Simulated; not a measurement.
Sc started on a Si site next to a N vacancy in β-Si3N4, 41 atoms, charge 0 (first site at 0.232, 0.406, 0.417 in fractions of the cell)

All numbers come from an electronic-structure code (PAW, plane waves, no spin–orbit coupling) at the single k point (¼, ¼, ¼) without its symmetry partners. The atoms were relaxed with PBEsol in a fixed cell; other functionals are single points on those atoms unless said otherwise. The valence top and gap of the host come from its small cell on a dense mesh, with the band extrema sought between the mesh points, lined up by the mean potential, PBEsol gap 4.19 eV, HSE06 gap 5.76 eV, r²SCAN gap 4.98 eV.

Cell: a = 7.625 Å, b = 7.625 Å, c = 8.731 Å, α = 90.00°, β = 90.00°, γ = 120.00°.

Nearest atoms after relaxation, from the placed atom (for vacancies from the middle of the vacant sites): N at 1.97 Å, N at 1.97 Å, N at 2.01 Å, N at 2.70 Å, Si at 2.76 Å, Si at 2.89 Å, Si at 2.95 Å, Si at 2.95 Å.

Chemical potentials μ are those of reference phases of the elements at zero temperature by the same functional (the usual solids, diamond for C, grey Sn, and the molecules H2, N2, O2, F2, Cl2, Br2 and S8).

| functional | E(defect) − E(host) − Σ nμ + q·E_VBM (eV) | monopole (eV) | alignment (eV) | formation energy at E_F = VBM (eV) | moment (μB) | wall time, shared host |
| --- | --- | --- | --- | --- | --- | --- |
| PBEsol | 3.37 | 0.00 | 0.00 | 3.37 | 0 (no spin) | 9.9 s on NVIDIA GB300 (relaxation) |
| HSE06 | 3.37 | 0.00 | 0.00 | 3.37 | 0 (no spin) | 12 s on NVIDIA GB300 |
| r²SCAN | 3.53 | 0.00 | 0.00 | 3.53 | 0 (no spin) | 4.2 s on NVIDIA GB300 |

HSE06 one-electron levels near the gap (the ten most localised at most), from the host's valence top:

| level (eV) | spin | filling | atoms sharing it | element of the atom with most weight |
| --- | --- | --- | --- | --- |
| -0.21 | both | 2.00 | 14.9 | spread |
| 3.46 | both | 0.00 | 7.3 | Si |
| 5.14 | both | 0.00 | 6.3 | Sc |
| 5.65 | both | 0.00 | 4.4 | Sc |
| 5.85 | both | 0.00 | 4.4 | Sc |

r²SCAN one-electron levels near the gap (the ten most localised at most), from the host's valence top:

| level (eV) | spin | filling | atoms sharing it | element of the atom with most weight |
| --- | --- | --- | --- | --- |
| -0.28 | both | 2.00 | 15.8 | spread |
| 2.54 | both | 0.00 | 7.2 | Sc |
| 4.22 | both | 0.00 | 4.7 | Sc |
| 4.64 | both | 0.00 | 3.7 | Sc |
| 4.80 | both | 0.00 | 3.3 | Sc |
| 5.18 | both | 0.00 | 6.4 | Sc |

All elements are taken at their own reference at once; growth conditions shift these energies, within the limits that competing phases set.

One k point and a cell of this size can leave errors of several tenths of an eV in such numbers.
